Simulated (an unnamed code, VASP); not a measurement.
## MoSe2: VASP beside the unnamed code

File INCAR:

```
SYSTEM = MoSe2
ALGO     = Fast           ! electronic algorithm
DIPOL    = 0.5 0.5 0.316
EDIFF    = 1E-6           ! SCF threshold, eV
ENCUT    = 520            ! plane-wave cutoff, eV
GGA      = PE             ! functional
IDIPOL   = 3            
ISIF     = 2              ! what is computed and relaxed
ISMEAR   = 0              ! smearing method
LASPH    = .True.         ! aspherical terms in the spheres
LCHARG   = .False.        ! write CHGCAR
LDIPOL   = .True.       
LREAL    = .False.        ! projectors in reciprocal space
LWAVE    = .False.        ! write WAVECAR
NBANDS   = 35             ! bands
NELM     = 100            ! most SCF steps
PREC     = Accurate       ! precision mode
SIGMA    = 0.01           ! smearing width, eV
```

File KPOINTS:

```
k-points
0
Gamma
  6 6 1
  0 0 0
```

Contents of POSCAR:

```
MoSe2
1.0
    3.3025819745      0.0000000000      0.0000000000
   -1.6512909872      2.8601198880      0.0000000000
    0.0000000000      0.0000000000     44.2954452752
Mo Se
2 4
Direct
    0.3333333333      0.6666666667      0.2353649890
    0.0000000000      0.0000000000      0.3967541787
    0.6666666667      0.3333333333      0.2728072842
    0.6666666667      0.3333333333      0.1979467665
    0.6666666667      0.3333333333      0.4341724012
    0.6666666667      0.3333333333      0.3593118835
```

Input for the unnamed code:

```yaml
crystal:
  lattice:
    - [3.3025819745, 0.0, 0.0]
    - [-1.6512909872, 2.860119888, 0.0]
    - [0.0, 0.0, 44.2954452752]
  atoms:
    - { symbol: Mo, position: [0.3333333333, 0.6666666667, 0.235364989] }
    - { symbol: Se, position: [0.6666666667, 0.3333333333, 0.2728072842] }
    - { symbol: Se, position: [0.6666666667, 0.3333333333, 0.1979467665] }
    - { symbol: Mo, position: [0.0, 0.0, 0.3967541787] }
    - { symbol: Se, position: [0.6666666667, 0.3333333333, 0.4341724012] }
    - { symbol: Se, position: [0.6666666667, 0.3333333333, 0.3593118835] }
  periodic: [true, true, false]
kpoints:
  mp_grid: { grid: [6, 6, 1] }
hamiltonian:
  xc: pbe
scf:
  occupations: { method: fixed }
output:
  optics:
    e_range: [0, 13]
    de: 0.05
    sigma: 0.1
    bands: { spectra_wanted_up_to: 13 }
```

Alike in both runs: task single point; functional PBE; k mesh 6 × 6 × 1; no spin polarisation.

```csv
,VASP,unnamed code
version,VASP 6.6.1,unnamed code
potentials or method,"VASP PAW PBE potentials, release 64 (Mo_sv, Se)","plane waves, PAW"
plane-wave cutoff (eV),520,420
occupations,"gaussian, width 0.01 eV",fixed
valence electrons in the cell,52,92
```

```tsv
	VASP	unnamed code	unnamed code less VASP
gap on the k mesh at the Fermi level (eV)	1.48	1.48	0.000
```

The two sets of potentials don't hold the same shells in valence.

As with any semilocal functional, this PBE gap is likely too small.

Time and hardware:

- unnamed code: 57 s of wall time on 4 threads of an Intel Xeon Platinum 8259CL (Skylake/Cascade Lake), started by `dft run input.yaml --threads 4 --pin off --max-ram 5529MiB --backend cpu --events-out ev --progress --plain --runs-dir out`.

Each time is that of a single run on a host shared with other jobs, which can slow it. A run may also have computed things that aren't shown. The unnamed code was a development build.
